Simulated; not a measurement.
# CoSi8Ni3: a closer look at a trial structure

This session takes a relaxed cell of CoSi8Ni3 and sets out to repeat the electronic structure at other levels of theory.

Computed with an electronic-structure code (DFT PBE, scalar-relativistic, plane waves, PAW, unless a step names another level, unless a step's input says otherwise).

1 further run of the same task is left out (set aside as unsound or not needed). Runs told in other sessions of the task aren't counted.

## Step 1: The system as given

Symmetry: Pm-3m, No. 221, cubic system. The conventional cell has a = 5.410 Å, b = 5.410 Å, c = 5.410 Å, α = 90.00°, β = 90.00°, γ = 90.00°. Around Co (site symmetry m-3m) lie 8 Si at 2.32 Å. Si (site symmetry 3m) has 1 Co at 2.32 Å and 3 Ni at 2.35 Å in its first shell of neighbours. Around Ni (site symmetry 4/mmm) lie 8 Si at 2.35 Å.

Structure file:

```cif
data_structure
_symmetry_space_group_name_H-M 'P 1'
_symmetry_Int_Tables_number 1
_cell_length_a 5.4096
_cell_length_b 5.4096
_cell_length_c 5.4096
_cell_angle_alpha 90.000
_cell_angle_beta 90.000
_cell_angle_gamma 90.000
_cell_volume 158.31
loop_
_atom_site_label
_atom_site_type_symbol
_atom_site_fract_x
_atom_site_fract_y
_atom_site_fract_z
_atom_site_occupancy
Co1 Co 0.50000 0.50000 0.50000 1
Si1 Si 0.74802 0.25198 0.25198 1
Si2 Si 0.25198 0.25198 0.74802 1
Si3 Si 0.74802 0.74802 0.74802 1
Si4 Si 0.25198 0.74802 0.25198 1
Si5 Si 0.25198 0.74802 0.74802 1
Si6 Si 0.74802 0.74802 0.25198 1
Si7 Si 0.25198 0.25198 0.25198 1
Si8 Si 0.74802 0.25198 0.74802 1
Ni1 Ni 0.50000 0.00000 0.00000 1
Ni2 Ni 0.00000 0.00000 0.50000 1
Ni3 Ni 0.00000 0.50000 0.00000 1
```

It is the end of an earlier relaxation with the same method, from a generated guess; it needn't be the stable form of this composition. At a tolerance of 0.05 Å it has space group Pm-3m (No. 221); it has 13.19 Å³/atom, an uncorrected energy of -0.41 eV/atom over the elements and, on its mesh, gap none (metal).

## Step 2: The same geometry with r2SCAN

File input.yaml:

```yaml
crystal:
  lattice:
    - [5.4096442, 0.0, 0.0]
    - [0.0, 5.4096442, 0.0]
    - [0.0, 0.0, 5.4096442]
  atoms:
    - { symbol: Co, position: [0.5, 0.5, 0.5] }
    - { symbol: Si, position: [0.748023, 0.251977, 0.251977] }
    - { symbol: Si, position: [0.251977, 0.251977, 0.748023] }
    - { symbol: Si, position: [0.748023, 0.748023, 0.748023] }
    - { symbol: Si, position: [0.251977, 0.748023, 0.251977] }
    - { symbol: Si, position: [0.251977, 0.748023, 0.748023] }
    - { symbol: Si, position: [0.748023, 0.748023, 0.251977] }
    - { symbol: Si, position: [0.251977, 0.251977, 0.251977] }
    - { symbol: Si, position: [0.748023, 0.251977, 0.748023] }
    - { symbol: Ni, position: [0.5, 0.0, 0.0] }
    - { symbol: Ni, position: [0.0, 0.0, 0.5] }
    - { symbol: Ni, position: [0.0, 0.5, 0.0] }
basis:
  ecutwfc: 500
kpoints:
  mp_grid: { grid: [8, 8, 8] }
  band_path:
    path:
      - [[0.0, 0.0, 0.0], [0.0, 0.5, 0.0], [0.5, 0.5, 0.0], [0.0, 0.0, 0.0], [0.5, 0.5, 0.5], [0.0, 0.5, 0.0]]
      - [[0.5, 0.5, 0.5], [0.5, 0.5, 0.0]]
    npoints: 10
hamiltonian:
  xc: r2scan
scf:
  occupations: { method: gaussian, width: 0.1 }
  n_extra_bands: 30
output:
  forces: true
  stress: true
  eigenvalues: true
  populations: true
  dos: { projected: true, de: 0.02, nscf_kmesh: { grid: [10, 10, 10] } }
  bader: false
  write_density: true
  write_potential: true
  elf: true
  volumetric_format: npy
```

The run is started by

```
$ dft run input.yaml --threads 4 --pin off --max-ram 8192MiB --backend cpu --events-out ev --progress --plain --runs-dir out
```

The program printed:

```text
Warning: RAYON_NUM_THREADS=4 ignored (pool sized by the plan → 4); use --threads N
scf.n_extra_bands = 30 over 52 filled bands (N_el = 103.0): the run solves 82 bands
Engine: dft, aarch64-unknown-linux-gnu
Pseudopotentials: kind: paw
Pseudopotential: Co, paw, valence charge 17, recommended cutoff 500 eV (meta_gga), Co.paw
Pseudopotential: Si, paw, valence charge 4, recommended cutoff 500 eV (meta_gga), Si.paw
Pseudopotential: Ni, paw, valence charge 18, recommended cutoff 500 eV (meta_gga), Ni.paw
Functional definition: r2SCAN
  parameter k0 = 0.174
  parameter k1 = 0.065
  parameter a1 = 4.9479
  exchange = r2scan_x(k0 = k0, k1 = k1, a1 = a1)
  correlation = r2scan_c
Crystal: 12 atoms, lattice volume = 158.309 Å³
Basis set: ecut = 500 eV, 3959 PW (Γ), exchange–correlation on 160×160×160 points (64 copies of the dense FFT grid, shifted against one another)
Bands: 82, of which v1, the nominal top of the filled ones, is band 52 counted from 1 (51 counted from 0)
Symmetry: 48 space group operations
Space group: Pm-3m (ITA 221), of the structure as read, at distance tolerance 5.4e-5 Å
k-points: 35 of 512
Non-local potential: Co, projectors of the file, l = 0: 3, l = 1: 2, l = 2: 3, l = 3: 1
Non-local potential: Si, projectors of the file, l = 0: 2, l = 1: 2, l = 2: 2
Non-local potential: Ni, projectors of the file, l = 0: 3, l = 1: 2, l = 2: 3, l = 3: 1
PAW form: soft (Blöchl's): semilocal exchange-correlation on the pseudo side does not see the compensation charge
PAW frozen core: Co, regenerated for the run's functional (the file was generated under x = pbe(κ = 0.804, μ = 0.2195149727645171), c = pbe(β = 0.06672455060314922))
PAW frozen core: Si, regenerated for the run's functional (the file was generated under x = pbe(κ = 0.804, μ = 0.2195149727645171), c = pbe(β = 0.06672455060314922))
PAW frozen core: Ni, regenerated for the run's functional (the file was generated under x = pbe(κ = 0.804, μ = 0.2195149727645171), c = pbe(β = 0.06672455060314922))
PAW one-centre angular grid: Co, 590 points (default); XC on 160 Gauss nodes
PAW one-centre angular grid: Si, 302 points (default); XC on 160 Gauss nodes
PAW one-centre angular grid: Ni, 590 points (default); XC on 160 Gauss nodes
Initial density: superposition of atomic densities (neutral atoms: chi_scale 0, normalization atom), corrected by the library's trained network
Initial wavefunctions: pseudopotential atomic-orbital guess
Functional: x = r2scan, c = r2scan; τ floored in thin density (d = 2e-4 eV/Å³)
SCF iter   1: F=—  HF=-27784.403237 eV  |F-HF|=—  |Δ(HF+E_count)|=         —  Δρ=1.32e-2  dr2=2.84e-1  dr2_τ=2.62e-1  ethr=1.77e-3  ⟨swp⟩=5.8  Hψ=12350  notcnv=0  defer=315
preconditioner: auto → Kerker (q_TF=auto, 2.540 Å⁻¹)  [metal: Δε(μ)=0.003 eV  Ē_g=11.204 eV  σ=0.100 eV  W_gap=0.02  n_scr=32 (ndim 8)  ℏωp=24.9 eV  f_vac=0.001  D(μ)=3.08/eV (n_scr^D=18)]
SCF iter   2: F=—  HF=-27784.720940 eV  |F-HF|=—  |Δ(HF+E_count)|=   3.18e-1  Δρ=1.54e-2  dr2=2.11e-1  dr2_τ=1.50e-3  ethr=2.75e-4  ⟨swp⟩=2.0  Hψ=4888  notcnv=0  defer=808
SCF iter   3: F=—  HF=-27784.697028 eV  |F-HF|=—  |Δ(HF+E_count)|=   2.39e-2  Δρ=6.51e-3  dr2=6.47e-2  dr2_τ=2.85e-4  ethr=2.05e-4  ⟨swp⟩=2.0  Hψ=3175  notcnv=0  defer=808
SCF iter   4: F=—  HF=-27784.695888 eV  |F-HF|=—  |Δ(HF+E_count)|=   1.14e-3  Δρ=7.48e-3  dr2=7.40e-2  dr2_τ=4.04e-4  ethr=6.28e-5  ⟨swp⟩=2.0  Hψ=2930  notcnv=0  defer=808
SCF iter   5: F=—  HF=-27784.690079 eV  |F-HF|=—  |Δ(HF+E_count)|=   5.81e-3  Δρ=1.41e-3  dr2=2.12e-3  dr2_τ=8.84e-5  ethr=6.28e-5  ⟨swp⟩=1.8  Hψ=3230  notcnv=0  defer=808
SCF iter   6: F=—  HF=-27784.690319 eV  |F-HF|=—  |Δ(HF+E_count)|=   2.41e-4  Δρ=1.31e-3  dr2=1.89e-3  dr2_τ=8.98e-5  ethr=2.06e-6  ⟨swp⟩=2.5  Hψ=3996  notcnv=0  defer=804
SCF iter   7: F=—  HF=-27784.690170 eV  |F-HF|=—  |Δ(HF+E_count)|=   1.49e-4  Δρ=3.24e-4  dr2=1.08e-4  dr2_τ=8.66e-7  ethr=1.84e-6  ⟨swp⟩=2.1  Hψ=2725  notcnv=0  defer=804
SCF iter   8: F=—  HF=-27784.690205 eV  |F-HF|=—  |Δ(HF+E_count)|=   3.47e-5  Δρ=1.11e-4  dr2=1.54e-5  dr2_τ=2.48e-7  ethr=1.05e-7  ⟨swp⟩=2.0  Hψ=3229  notcnv=0  defer=804
SCF iter   9: F=—  HF=-27784.690228 eV  |F-HF|=—  |Δ(HF+E_count)|=   2.26e-5  Δρ=4.58e-5  dr2=3.68e-6  dr2_τ=5.27e-8  ethr=1.49e-8  ⟨swp⟩=2.6  Hψ=3809  notcnv=0  defer=804
SCF iter  10: F=—  HF=-27784.690228 eV  |F-HF|=—  |Δ(HF+E_count)|=   2.84e-7  Δρ=3.94e-5  dr2=2.01e-6  dr2_τ=1.44e-8  ethr=3.57e-9  ⟨swp⟩=2.6  Hψ=3161  notcnv=0  defer=804
SCF iter  11: F=—  HF=-27784.690228 eV  |F-HF|=—  |Δ(HF+E_count)|=   1.10e-7  Δρ=1.04e-5  dr2=1.37e-7  dr2_τ=2.43e-9  ethr=1.95e-9  ⟨swp⟩=1.6  Hψ=2131  notcnv=0  defer=804
SCF iter  12: F=-27784.690228 eV  HF=-27784.690228 eV  |F-HF|=3.36e-8  |Δ(HF+E_count)|=   6.04e-9  Δρ=5.50e-6  dr2=3.73e-8  dr2_τ=2.82e-10  ethr=9.71e-11  ⟨swp⟩=16.3  Hψ=23198  notcnv=0
SCF 1 converged in 12 iterations: F = -27784.690228 eV  dr2 = 3.73e-8
NSCF: frozen V_eff on 62 k-points
NSCF: frozen V_eff on 56 k-points
SCF converged after 12 iterations
Free energy (F): -27784.690228 eV
Harris-Foulkes:  -27784.690228 eV  (|F-HF|=3.36e-8)
Internal energy: -27784.675788 eV  (E = F + TS)
E sigma→0 (E₀):  -27784.683008 eV
Entropy (-TS):   -0.014439 eV (-1.203 meV/atom)
Fermi energy:    13.147973 eV
--- Per-component energies (eV) ---
  E_band       = -1435.283051
  E_kinetic    = 1656.109802
  E_local      = -18876.106002  (includes V_loc(G=0)·N_el)
  E_nonlocal   = 2541.784632
  E_hartree    = 8188.093523
  E_xc         = -821.737567
  E_vxc        = -1006.440484  (∫ρ·V_xc dr)
  E_paw        = -10598.578336  (= ΣΔE_a)
  E_vpaw       = -2186.847876  (= ΣTr[D̂ρ^β])
  E_aug_tail   = 0.000826  (compensation charges beyond the density's cutoff)
  E_vtau       = 60.028481  (kinetic-family band-sum trace: ∫τ·v_τ [+ j·A + Jᵃ·Aᵃ] dr)
  E_ewald      = -9872.435790
  E_core_change = -1.806876  (= ΣΔE_core)
  E_smearing   = -0.014439  (= −TS)
  E_closure    = -0.000000  (closes the sum)
  Σ components = -27784.690228   (vs F -27784.690228, Δ=0.00e0)
--- Forces (eV/Å), atoms counted from 1 ---
  atom   1  Co     0.00000000     0.00000000    -0.00000000
  atom   2  Si    -0.00709188     0.00709188     0.00709188
  atom   3  Si     0.00709188     0.00709188    -0.00709188
  atom   4  Si    -0.00709188    -0.00709188    -0.00709188
  atom   5  Si     0.00709188    -0.00709188     0.00709188
  atom   6  Si     0.00709188    -0.00709188    -0.00709188
  atom   7  Si    -0.00709188    -0.00709188     0.00709188
  atom   8  Si     0.00709188     0.00709188     0.00709188
  atom   9  Si    -0.00709188     0.00709188    -0.00709188
  atom  10  Ni     0.00000000    -0.00000000    -0.00000000
  atom  11  Ni     0.00000000     0.00000000    -0.00000000
  atom  12  Ni     0.00000000    -0.00000000    -0.00000000
  max |Σ_I F_I| component: 3.38e-17 eV/Å
--- Stress (GPa, compression-positive) ---
       -5.355655       0.000000       0.000000
        0.000000      -5.355655      -0.000000
        0.000000      -0.000000      -5.355655
  P = ⅓ Tr σ = -5.3557 GPa (-53.557 kbar)
--- Band table (eV; the first three rows and the last of 35) ---
  k-point 0: bands = ["-95.1835", "-95.1835", "-95.1835", "-85.8749", "-54.1078", "-54.1078", "-54.1078", "-54.1077", "-54.1077", "-54.1077", "-54.0759", "-54.0759", "-54.0759", "-47.7267", "-47.7267", "-47.7267", "-1.3378", "2.8846", "2.8846", "2.8846", "4.7049", "4.7049", "4.8759", "5.6415", "5.6415", "5.6415", "7.8248", "7.8248", "7.8248", "8.3490", "8.3490", "8.3490", "8.4541", "8.4541", "8.4541", "9.4808", "9.4808", "9.4808", "9.4809", "9.4809", "9.6254", "9.7307", "9.7307", "9.8711", "9.8952", "9.8952", "9.8952", "10.5627", "10.5627", "13.1518", "13.1518", "13.1518", "13.2631", "14.9342", "14.9342", "14.9717", "15.2326", "15.2326", "15.2326", "15.6063", "15.6063", "15.6063", "18.3225", "18.3225", "18.3225", "20.4646", "20.4646", "21.2391", "21.2391", "21.2391", "22.0683", "22.0683", "22.0683", "22.2441", "22.2441", "22.2441", "23.1498", "23.7230", "23.7230", "23.7232", "24.8386", "24.8386"]
  k-point 1: bands = ["-95.1835", "-95.1835", "-95.1835", "-85.8749", "-54.1078", "-54.1078", "-54.1078", "-54.1077", "-54.1077", "-54.1077", "-54.0759", "-54.0759", "-54.0759", "-47.7267", "-47.7267", "-47.7267", "-1.2563", "2.3520", "2.9492", "2.9492", "4.7803", "4.8841", "5.4031", "5.4270", "5.4270", "5.7022", "7.7029", "7.8280", "7.8280", "7.9744", "8.0631", "8.3207", "8.3207", "8.5911", "8.5911", "9.4675", "9.4810", "9.5487", "9.5502", "9.5502", "9.7245", "9.7856", "9.8913", "9.9070", "9.9450", "9.9803", "9.9803", "10.5651", "10.6891", "13.0699", "13.2844", "13.2844", "13.3305", "14.2746", "14.2746", "14.9691", "15.1650", "15.2081", "15.2776", "15.5038", "16.6894", "16.6894", "17.4792", "18.4283", "18.4283", "20.1138", "20.1138", "20.4848", "21.1981", "21.4274", "21.7653", "21.7653", "22.0862", "22.2510", "23.0615", "23.0748", "23.0748", "23.4968", "23.6457", "23.6659", "23.8717", "24.0355"]
  k-point 2: bands = ["-95.1835", "-95.1835", "-95.1835", "-85.8749", "-54.1078", "-54.1078", "-54.1078", "-54.1077", "-54.1077", "-54.1077", "-54.0759", "-54.0759", "-54.0759", "-47.7267", "-47.7267", "-47.7267", "-1.0127", "1.4757", "3.1412", "3.1412", "4.9405", "4.9405", "5.0035", "5.1138", "5.8809", "6.5380", "7.2780", "7.3658", "7.3839", "7.8405", "7.8405", "8.1973", "8.1973", "8.9267", "8.9267", "9.3499", "9.4817", "9.6096", "9.6312", "9.6312", "9.8153", "9.8837", "9.9132", "9.9541", "10.2935", "10.2935", "10.3106", "10.5903", "10.9737", "12.9830", "13.1606", "13.1606", "13.3891", "13.8403", "13.8403", "14.2353", "15.0530", "15.8604", "15.9618", "16.2497", "16.4976", "17.9626", "17.9626", "18.5880", "18.5880", "18.8127", "18.8127", "20.5439", "21.0041", "21.0041", "21.0889", "21.6730", "22.0760", "22.1348", "22.2510", "22.2743", "22.8275", "23.4648", "23.5339", "24.0578", "24.0578", "24.4558"]
  k-point 34: bands = ["-95.1835", "-95.1835", "-95.1835", "-85.8749", "-54.1081", "-54.1081", "-54.1081", "-54.1075", "-54.1075", "-54.1075", "-54.0765", "-54.0756", "-54.0756", "-47.7267", "-47.7267", "-47.7267", "2.0624", "2.0624", "2.0624", "2.0642", "2.6751", "2.6751", "2.6751", "2.8275", "8.2077", "8.2077", "8.2077", "8.2395", "8.2395", "8.3718", "8.3718", "8.3718", "9.3625", "9.5065", "9.5065", "9.5065", "9.6875", "9.6875", "9.6875", "10.0711", "10.0711", "10.0711", "10.3410", "10.3410", "11.5269", "11.5269", "11.5269", "11.7034", "11.7034", "11.7034", "11.7298", "11.7298", "15.1127", "15.1127", "15.1127", "15.3008", "15.3008", "15.3008", "15.3646", "15.3646", "15.3646", "15.3719", "15.3719", "15.5549", "16.2068", "16.3699", "16.3699", "16.3699", "22.7870", "22.7870", "22.7870", "22.9934", "22.9934", "23.0044", "23.0044", "23.0044", "23.8827", "23.8827", "23.8827", "24.0302", "24.8230", "24.8230"]
--- Löwdin populations: 12 sites ---
  site symbol       q [e]
     0     Co     16.6708
     1     Si      4.0405
     2     Si      4.0405
     3     Si      4.0405
     4     Si      4.0405
     5     Si      4.0405
     6     Si      4.0405
     7     Si      4.0405
     8     Si      4.0405
     9     Ni     17.4949
    10     Ni     17.4949
    11     Ni     17.4949
  spilling = 0.014761 (of n_electrons = 103.000000)
```

It took 50 s on 4 threads of Arm Neoverse V1, shared host; peak memory 1.3 GiB.

By site:

```tsv
atom	Löwdin electrons
Co1	16.67
Si2	4.04
Si3	4.04
Si4	4.04
Si5	4.04
Si6	4.04
Si7	4.04
Si8	4.04
Si9	4.04
Ni10	17.49
Ni11	17.49
Ni12	17.49
```

The Löwdin counts miss 1.52 of the 103 electrons, which the atomic orbitals do not span, so they are no charges.

bands.tsv at the labelled points (eV, zero at the Fermi level; the bands nearest the Fermi level):

```
point  band 49  band 50  band 51  band 52  band 53  band 54  band 55  band 56
    Γ    -2.58     0.00     0.00     0.00     0.12     1.79     1.79     1.82
    X    -1.71    -1.48    -1.48    -1.48    -0.23     0.28     2.24     2.38
    M    -1.19    -1.19    -1.15    -0.75     1.22     1.22     1.48     1.70
    Γ    -2.58     0.00     0.00     0.00     0.12     1.79     1.79     1.82
    R    -1.45    -1.45    -1.42    -1.42     1.97     1.97     1.97     2.15
    X    -1.71    -1.48    -1.48    -1.48    -0.23     0.28     2.24     2.38
    R    -1.45    -1.45    -1.42    -1.42     1.97     1.97     1.97     2.15
    M    -1.19    -1.19    -1.15    -0.75     1.22     1.22     1.48     1.70
```

States per cell in windows of 1 eV, from dos.tsv and pdos.tsv (zero at the Fermi level):

```csv
from,to,total,Co 3d,Si 3s,Si 3p,Ni 3d
-8,-7,3.18,0.13,0.97,1.41,0.50
-7,-6,3.26,0.14,0.45,1.86,0.63
-6,-5,7.83,0.45,0.37,3.89,2.84
-5,-4,9.90,0.79,0.27,3.64,4.93
-4,-3,15.59,1.78,0.17,1.65,11.43
-3,-2,10.06,2.90,0.25,2.08,4.30
-2,-1,5.87,1.54,0.21,2.49,1.19
-1,0,2.18,0.26,0.21,1.03,0.41
0,1,3.21,0.40,0.95,0.87,0.75
1,2,5.47,0.44,1.52,2.18,0.79
2,3,5.12,0.30,0.55,2.60,0.56
3,4,5.23,0.20,0.66,2.61,0.32
4,5,6.00,0.15,0.69,2.88,0.24
5,6,5.44,0.09,0.41,2.70,0.14
```

A further 45 or so states lie below the table's range.

Density in a lattice plane of the grid's cell (edges 5.41 and 5.41 Å, at 0.500 of the third edge), which holds Co and Ni.

Ten even steps from ' ' (0.01 e/Å³) to '@' (60.47 e/Å³):
```
++--..                                      ..--
..                                              
                                                
                                                
                                                
                                                
                                                
                        ..                      
                    ..--==--..                  
                    ..++@@++..                  
                    ..--==--..                  
                        ..                      
                                                
                                                
                                                
                                                
                                                
..                                              
++--..                                      ..--
@@**::                                      ::**
```
Columns run along the first of these edges and rows up along the second, over one cell in 24 and 20 even steps from the bottom left corner. Atoms in the plane (fractional): Co at (0.50, 0.50), Ni at (0.00, 0.00).

ELF in the same plane.

Ten even steps from '0' (0.01) to '9' (0.98):
```
543222321000000012322234
332223432100000123432223
222245543211111234554222
223456655432223455665432
223456665533233556665432
122345665432223456654322
011234554212221245543211
000123432124542123432100
000012321258985212321000
000012222379997322221000
000012321258985212321000
000123432124542123432100
011234554212221245543211
122345665432223456654322
223456665533233556665432
223456655432223455665432
222245543211111234554222
332223432100000123432223
543222321000000012322234
764222221000000012222246
```
Columns run along the first of these edges and rows up along the second, over one cell in 24 and 20 even steps from the bottom left corner. Atoms in the plane (fractional): Co at (0.50, 0.50), Ni at (0.00, 0.00).

Both are smooth fields of the valence electrons: close to the nuclei they are not physical.

The highest ELF values outside the cores: 0.78 on the Si–Co line, 0.9 Å from Si; 0.77 on the Si–Ni line, 0.9 Å from Si.

## Step 3: Changing settings: symmetry.detect false, chi_scale 0.0

input.yaml: that of step 2 with these lines changed.

```diff
@@ -18,2 +18,3 @@
     - { symbol: Ni, position: [0.0, 0.5, 0.0] }
+  symmetry: { detect: false }
 basis:
@@ -22,7 +23,2 @@
   mp_grid: { grid: [8, 8, 8] }
-  band_path:
-    path:
-      - [[0.0, 0.0, 0.0], [0.0, 0.5, 0.0], [0.5, 0.5, 0.0], [0.0, 0.0, 0.0], [0.5, 0.5, 0.5], [0.0, 0.5, 0.0]]
-      - [[0.5, 0.5, 0.5], [0.5, 0.5, 0.0]]
-    npoints: 10
 hamiltonian:
@@ -31,13 +27,6 @@
   occupations: { method: gaussian, width: 0.1 }
-  n_extra_bands: 30
+  initial_density: { chi_scale: 0.0 }
 output:
   forces: true
+  eigenvalues: true
   stress: true
-  eigenvalues: true
-  populations: true
-  dos: { projected: true, de: 0.02, nscf_kmesh: { grid: [10, 10, 10] } }
-  bader: false
-  write_density: true
-  write_potential: true
-  elf: true
-  volumetric_format: npy
```

The run is started by

```
$ dft run input.yaml --threads 4 --pin off --max-ram 8192MiB --backend cpu --events-out ev --progress --plain --runs-dir out
```

The program printed, cut to the lines that bear on the results:

```text
Warning: RAYON_NUM_THREADS=4 ignored (pool sized by the plan → 4); use --threads N
[...]
Pseudopotentials: kind: paw
Pseudopotential: Co, paw, valence charge 17, recommended cutoff 500 eV (meta_gga), Co.paw
Pseudopotential: Si, paw, valence charge 4, recommended cutoff 500 eV (meta_gga), Si.paw
Pseudopotential: Ni, paw, valence charge 18, recommended cutoff 500 eV (meta_gga), Ni.paw
Functional definition: r2SCAN
[...]
Crystal: 12 atoms, lattice volume = 158.309 Å³
Basis set: ecut = 500 eV, 3959 PW (Γ), exchange–correlation on 160×160×160 points (64 copies of the dense FFT grid, shifted against one another)
Bands: 64, of which v1, the nominal top of the filled ones, is band 52 counted from 1 (51 counted from 0)
Symmetry: 1 space group operations
k-points: 260 of 512 (time reversal used)
[...]
SCF converged after 16 iterations
Free energy (F): -27784.690228 eV
[...]
E sigma→0 (E₀):  -27784.683008 eV
Entropy (-TS):   -0.014439 eV (-1.203 meV/atom)
Fermi energy:    13.147963 eV
[...]
--- Forces (eV/Å), atoms counted from 1 ---
  atom   1  Co     0.00000002    -0.00000002     0.00000065
  atom   2  Si    -0.00710357     0.00710428     0.00710325
  atom   3  Si     0.00710367     0.00710432    -0.00710326
  atom   4  Si    -0.00710367    -0.00710432    -0.00710329
  atom   5  Si     0.00710356    -0.00710428     0.00710326
  atom   6  Si     0.00710367    -0.00710432    -0.00710325
  atom   7  Si    -0.00710356    -0.00710427     0.00710327
  atom   8  Si     0.00710356     0.00710429     0.00710328
[...]
--- Stress (GPa, compression-positive) ---
       -5.355573      -0.000000      -0.000000
       -0.000000      -5.355573       0.000000
       -0.000000       0.000000      -5.355573
  P = ⅓ Tr σ = -5.3556 GPa (-53.556 kbar)
--- Band table (eV; the first three rows and the last of 260) ---
[...]
```

It took 3.8 min on 4 threads of Arm Neoverse V1, shared host; peak memory 2.4 GiB.

```tsv
run	ending	energy change	pressure (GPa)	gap (eV)	force (eV/Å)	cycles	time
step 2	converged	0	-5.4	0.00	0.01	12	50 s
variant	converged	0.0 meV/atom	-5.4	0.00	0.01	16	3.8 min
```

The changed use of symmetry and start doesn't alter the result here (within 0.5 meV/atom).

(Continued in part 2 of 2.)
